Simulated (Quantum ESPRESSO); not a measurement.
Input of a Quantum ESPRESSO 7.5 run:

pw.in

```
&CONTROL
  calculation = 'scf'
  prefix = 'pwscf'
  outdir = './tmp'
  pseudo_dir = './pseudo'
  tprnfor = .true.
  tstress = .true.
  disk_io = 'nowf'
/
&SYSTEM
  ibrav = 0
  nat = 4
  ntyp = 3
  ecutwfc = 55
  ecutrho = 440
  nbnd = 38
  occupations = 'smearing'
  smearing = 'fd'
  degauss = 0.00367493
/
&ELECTRONS
  conv_thr = 8d-10
  electron_maxstep = 120
  mixing_beta = 0.5
/
ATOMIC_SPECIES
Na    22.9898 na_pbe_v1.5.uspp.F.UPF
Os   190.2300 Os_pbe_v1.2.uspp.F.UPF
Ir   192.2170 Ir_pbe_v1.2.uspp.F.UPF
CELL_PARAMETERS angstrom
   1.8183089200    1.0498011400    6.1548419700
  -1.8183089200    1.0498011400    6.1548419700
   0.0000000000   -2.0996022900    6.1548419700
ATOMIC_POSITIONS crystal
Na     0.5000000000    0.5000000000    0.5000000000
Os     0.2539516100    0.2539516100    0.2539516100
Os     0.7460483900    0.7460483900    0.7460483900
Ir     0.0000000000    0.0000000000    0.0000000000
K_POINTS automatic
9 9 9 0 0 0
```

Potentials or basis: SSSP 1.3 efficiency PBE.

Command:

```console
$ OMP_NUM_THREADS=1 pw.x -in pw.in > pw.out
```

Question: Predict the pressure.

Answer: -1.3 GPa.

Question: What does it give for the largest force?

Answer: 2.336 eV/Å.

Stress tensor (GPa, compression positive):
```
-1.41  0.00  0.00
 0.00 -1.41  0.00
 0.00  0.00 -1.04
```

Caveat: forces of over 1 eV/Å show positions far from the minimum, so gaps and moduli don't describe the material at rest. Spin-orbit coupling is left out, which matters for the levels of Ir, Os.

Run time: the PBE single point behind this (4 atoms in its input) took 10 min on one thread of Intel Xeon Platinum 8259CL (Skylake/Cascade Lake). The host was shared with other jobs, which can slow a run.
